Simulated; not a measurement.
## LiPb2: competing structures

Theory: DFT PBE, scalar-relativistic, plane waves, PAW. All cells share a 420 eV cutoff and Γ-centred k meshes spaced at most about 0.3 Å⁻¹ (about 0.25 or finer for metals, 2π included). No spin polarisation.

Energies over the elements count from the elements' standard structures at the same level, with no fitted energy shifts.

All energies are static (0 K, no zero-point motion). The comparison covers the computed candidates alone. The k mesh leaves some 4 meV/atom of noise in the energy of each metallic cell. These runs have no spin–orbit coupling, which can matter for Pb.

Invented guesses were relaxed alike, and ends that match in structure were merged. ΔE counts from the first row. Coordination counts all near atoms (those within 1.25 times the shortest distance at each site; a plus sign parts nearer from farther groups). The ends were matched against large subsets of the Crystallography Open Database and the Materials Project, so a missing match doesn't prove that a structure is unreported.

```tsv
#	reached from	type and space group	atoms	Å³/atom	coordination	ΔE (meV/atom)	gap on mesh (eV)	in databases	checks
1	marcasite type (Pnnm), changed on relaxing	Immm (No. 71)	3	27.8	Li 8+2, Pb 11	0	0.00	no match	-
2	Ti2Pd type (I4/mmm)	I4/mmm (No. 139)	3	27.5	Li 10, Pb 10	2	0.00	no match	-
3	close-packed layers stacked ABC	cadmium iodide, P-3m1 (No. 164)	3	27.3	Li 6+6, Pb 12	29	0.00	no match	no imaginary mode on a 2×2×1 q mesh
4	random cell	P6/mmm (No. 191)	3	30.2	Li 2+6, Pb 1+7	207	0.00	no match	-
5	anti-cuprite type (Pn-3m)	cuprite, Pn-3m (No. 224)	6	32.6	Li 4, Pb 2	624	0.00	no match	-
```

The first two are tied within the noise. The first: Space group Immm (No. 71), orthorhombic, a = 3.627 Å, b = 5.512 Å, c = 8.342 Å. Li has 8 Pb at 3.16–3.18 Å and 2 Li at 3.63 Å; Pb is surrounded by 4 Li at 3.16–3.18 Å, 1 Pb at 3.17 Å and 6 Pb at 3.45–3.63 Å. Its energy over the elements is −0.13 eV/atom. It lies below the elements, which doesn't yet make it stable against other compounds or structures. An observed structure of this formula, if there is one, may be missing.

```
CELL_PARAMETERS angstrom
-1.81358 2.75612 4.17113
1.81358 -2.75612 4.17113
1.81358 2.75612 -4.17113
ATOMIC_POSITIONS crystal
Li 0.00000 0.00000 0.00000
Pb 0.30982 0.80982 0.50000
Pb 0.69018 0.19018 0.50000
```

The second: Space group I4/mmm (No. 139), tetragonal, a = 4.097 Å, c = 9.823 Å. Around Li lie 10 Pb at 3.27–3.33 Å and 4 Li at 4.10 Å; Pb is surrounded by 5 Li at 3.27–3.33 Å, 5 Pb at 3.29–3.32 Å and 4 Pb at 4.10 Å. Counting all near atoms, the first has Li 8+2, Pb 11 and the second has Li 10, Pb 10. Cells relaxed within their symmetry can be saddle points.

```cif
data_structure
_symmetry_space_group_name_H-M 'I4/mmm'
_symmetry_Int_Tables_number 139
_cell_length_a 4.0970
_cell_length_b 4.0970
_cell_length_c 9.8233
_cell_angle_alpha 90.000
_cell_angle_beta 90.000
_cell_angle_gamma 90.000
_cell_volume 164.89
loop_
_atom_site_label
_atom_site_type_symbol
_atom_site_symmetry_multiplicity
_atom_site_Wyckoff_symbol
_atom_site_fract_x
_atom_site_fract_y
_atom_site_fract_z
_atom_site_occupancy
Li1 Li 2 a 0.00000 0.00000 0.00000 1
Pb1 Pb 4 e 0.00000 0.00000 0.33256 1
```
